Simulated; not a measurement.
Computed with DFT PBE, scalar-relativistic, plane waves, PAW. Settings: cutoff 420 eV, Γ-centred meshes spaced at most about 0.3 Å⁻¹, and about 0.25 Å⁻¹ or finer for metals (2π included), Gaussian smearing. Spin is collinear in cells that carry moments; the others ran without spin or lost their moments.

All energies are static (0 K, no zero-point motion).

**Question.** Order these relaxed structures of MnB3C3 by energy, lowest first, with the energy over the lowest of them.
1.
(no moments)
```
Mn B C
1.0
     4.70397    0.00000    0.00000
    -2.35198    4.07376    0.00000
     0.00000    0.00000    5.93975
Mn B C
2 6 6
Direct
  0.00000 0.00000 0.50000
  0.00000 0.00000 0.00000
  0.65740 0.00000 0.75000
  0.00000 0.65740 0.75000
  0.34260 0.34260 0.75000
  0.65740 0.65740 0.25000
  0.34260 0.00000 0.25000
  0.00000 0.34260 0.25000
  0.67592 0.67592 0.75000
  0.32408 0.00000 0.75000
  0.00000 0.32408 0.75000
  0.00000 0.67592 0.25000
  0.32408 0.32408 0.25000
  0.67592 0.00000 0.25000
```

2.
(parallel moments up to 2.7 μB)
```
Mn B C
1.0
     2.71680    0.00000    0.00000
    -1.35840    2.35282    0.00000
     0.00000    0.00000   11.77310
Mn B C
1 3 3
Direct
  0.00000 0.00000 0.00000
  0.66667 0.33333 0.50000
  0.33333 0.66667 0.85209
  0.33333 0.66667 0.14791
  0.33333 0.66667 0.50000
  0.66667 0.33333 0.85703
  0.66667 0.33333 0.14297
```

3.
(parallel moments up to 1.6 μB)
```
Mn B C
1.0
     4.70215    0.00000    0.00000
    -2.35107    4.07218    0.00000
     0.00000    0.00000    3.03765
Mn B C
1 3 3
Direct
  0.00000 0.00000 0.00000
  0.34281 0.00000 0.50000
  0.00000 0.34281 0.50000
  0.65719 0.65719 0.50000
  0.32231 0.32231 0.50000
  0.00000 0.67769 0.50000
  0.67769 0.00000 0.50000
```

4.
(parallel moments up to 1.6 μB)
```
Mn B C
1.0
     4.70342    0.00000    0.00000
    -2.35171    4.07328    0.00000
     0.00000    0.00000    6.07233
Mn B C
2 6 6
Cartesian
  0.0000 0.0000 3.0362
  0.0000 0.0000 0.0000
  3.0932 0.0000 4.5542
  -1.5466 2.6788 4.5542
  0.8051 1.3945 4.5542
  1.5466 2.6788 1.5181
  1.6103 0.0000 1.5181
  -0.8051 1.3945 1.5181
  1.5913 2.7562 4.5542
  1.5209 0.0000 4.5542
  -0.7604 1.3171 4.5542
  -1.5913 2.7562 1.5181
  0.7604 1.3171 1.5181
  3.1825 0.0000 1.5181
```

**Answer.** 4 (0 meV/atom), 3 (14 meV/atom), 1 (48 meV/atom), 2 (212 meV/atom). Forms: cell 4 P6_3/mcm; cell 3 P-62m; cell 1 P6_3/mcm; cell 2 P-6m2. All come from invented guesses.

For metals, differences of a few meV/atom aren't resolved. No dispersion correction is applied, so the spacing and binding between layers, chains or molecules are poorly described (P-6m2), and this can change margins and order among such cells. Another magnetic order may lie lower. Cells relaxed within their symmetry can be saddle points. Some candidate types were left out of the draw beforehand, so a known form may be missing.
